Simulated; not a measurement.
# AlCl2F (P4/mmm) at 3 levels of theory

One geometry, relaxed with PBE; plane waves with PAW potentials, scalar-relativistic. No spin polarisation. Gaps are the least over mesh and band path; pressure is positive in compression, and isn't given for hybrids.

```yaml
crystal:
  lattice:
    - [4.68384, 0.00000, 0.00000]
    - [0.00000, 4.68384, 0.00000]
    - [0.00000, 0.00000, 3.64600]
  atoms:
    - { symbol: Al, position: [0.00000, 0.00000, 0.00000] }
    - { symbol: Cl, position: [0.00000, 0.50000, 0.00000] }
    - { symbol: Cl, position: [0.50000, 0.00000, 0.00000] }
    - { symbol: F, position: [0.00000, 0.00000, 0.50000] }
```

| level | cutoff (eV) | k mesh | gap (eV) | pressure (GPa) |
| --- | --- | --- | --- | --- |
| PBE | 420 | 6×6×8 | 1.72 | 0.0 |
| HSE06 | 420 | 4×4×6 | 3.11 | - |
| PBEsol | 420 | 6×6×8 | 1.63 | -2.1 |

The structure comes from a generated guess; another structure or a mixture of phases may lie lower.

Timing: 4 of the runs behind this (inputs of 4 atoms) took 4.7 s to 2.4 min of wall time each, on one thread of AMD EPYC 9R45 (Zen 5). The hosts were shared, and the program was a development build.
